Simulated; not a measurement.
Theory: DFT PBE, scalar-relativistic, plane waves, PAW. The final run on the 12-atom cell used 420 eV, a Γ-centred 6×6×4 mesh, 0.02 eV smearing and no spin polarisation.

Formation energies are uncorrected and refer to the elements' standard structures at the same level (O₂ as a molecule). The references include grey tin.

Problem. Give a relaxed trial structure of an orthorhombic semiconductor with formula Sn₃GeO₈, with a gap near 0.6 eV, a formation energy near −1.58 eV/atom and a density near 6.51 g/cm³, in a cell of 12 atoms.

Solution. Sn₃GeO₈, space group Cmmm (No. 65). Around Sn on a site of symmetry mmm lie 6 O at 2.06–2.10 Å; around Sn on a site of symmetry mm2 lie 6 O at 2.07–2.10 Å; Ge is surrounded by 6 O at 1.94–1.96 Å; O on a site of symmetry 2mm is surrounded by 1 Ge at 1.96 Å and 2 Sn at 2.07 Å; 2 more sites not described.

```
Sn Ge O
1.0
     3.34579   -3.36041    0.00000
     3.34579    3.36041    0.00000
     0.00000    0.00000    6.31895
Sn Ge O
3 1 8
Direct
  0.50000 0.50000 0.50000
  0.00000 0.00000 0.75649
  0.00000 0.00000 0.24351
  0.50000 0.50000 0.00000
  0.20720 0.20720 0.00000
  0.19233 0.19233 0.50000
  0.79280 0.79280 0.00000
  0.80767 0.80767 0.50000
  0.68720 0.31280 0.76598
  0.68720 0.31280 0.23402
  0.31280 0.68720 0.76598
  0.31280 0.68720 0.23402
```

The volume per atom is 11.84 Å³, the density is 6.51 g/cm³ and the formation energy is −1.579 eV/atom. The gap on the 6×6×4 mesh of the 12-atom cell is 0.63 eV.

It was reached by relaxing an invented guess, and it needn't be the stable form of this composition. Other answers may fit too; this one was computed.

Kohn–Sham gaps at this level usually fall short of measured ones. Symmetry constrained the relaxation, so the result can be a saddle point.

Wall-clock times with 12 atoms in the input, where recorded: PBE single point, 35 s; PBE cell relaxation (2 runs), 2.2 to 4.5 min each. They ran on one thread of Intel Xeon at 2.5 GHz (Skylake/Cascade Lake). Launch command: `dft run input.yaml --threads 1 --pin off --max-ram 2560MiB --backend cpu --events-out ev --progress --plain --runs-dir out`. Each time covers all that its run computed. The hosts were shared, and the program was a development build.
